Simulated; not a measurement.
A series in volume per atom on C

All results are calculated. Periodic Kohn-Sham DFT of a crystal at fixed atoms; pressure and stress are positive in compression; the energy is the free energy less that of spherical unpolarised free atoms; site moments are those in the method's own spheres, positive along +z.

Cell of the first row (space group Fd-3m, No. 227):
```
CELL_PARAMETERS angstrom
0.00000 1.74960 1.74960
1.74960 0.00000 1.74960
1.74960 1.74960 0.00000
ATOMIC_POSITIONS crystal
C 0.00000 0.00000 0.00000
C 0.25000 0.25000 0.25000
```

Settings of every row: method frozen-core PAW; functional PBE; relativity scalar; k mesh 13x13x13; filling fermi-dirac; smearing width 0.05 eV; wave cutoff 420 eV; paw set soft_2.

Atom start moment: 0 on all atoms.

```csv
row,volume per atom (Å³),pressure (GPa)
1,5.356,29.732
2,5.524,13.952
3,5.695,0.006
4,5.866,?
5,6.037,-22.621
```

Question: what pressure should row 4 give?

Worked fit of pressure. Take u = (V_r/V)^(2/3) − 1 with V_r = 5.6095 Å³ an atom, which is twice the finite (Eulerian) strain; such expansions in the strain, on which the Birch-Murnaghan equation of state is built, carry the rest volume and the bulk modulus. The shown rows have u = 0.03131, 0.01029, -0.01003, -0.04778. Least squares give pressure = 6.7342 + 686.872 × u + 1517.84 × u² GPa; a straight line predicts inner rows, each left out in turn, worse (root mean square 1.5 against 0.022 GPa). The rows lie off it by 0.004, -0.011, 0.008, -0.002 (root mean square 0.0072 GPa). The pressure vanishes at u = -0.0100, or V = 5.695 Å³ an atom, and there the bulk modulus at fixed shape and fractions is B = −V dP/dV = (2/3)(1 + u) dP/du = 433 GPa. The withheld row has u = -0.02937, so the fit gives 6.7342 + 686.872 × (-0.02937) + 1517.84 × (-0.02937)² = -12.130 GPa.

The calculation gave -12.106 GPa. The fit lies 0.024 GPa (0.046 % of the column's range) below it; its largest miss of a shown row is 0.011 GPa.

Cost: 5 timed runs behind this (inputs of 2 atoms) took 2.5 to 73 s of wall time each (median 4 s), on one thread (processor not recorded). Launch command: `dft run input.yaml --threads 1 --pin off --max-ram 2048MiB --backend cpu --events-out ev --progress --plain --runs-dir out`. The program was a development build.
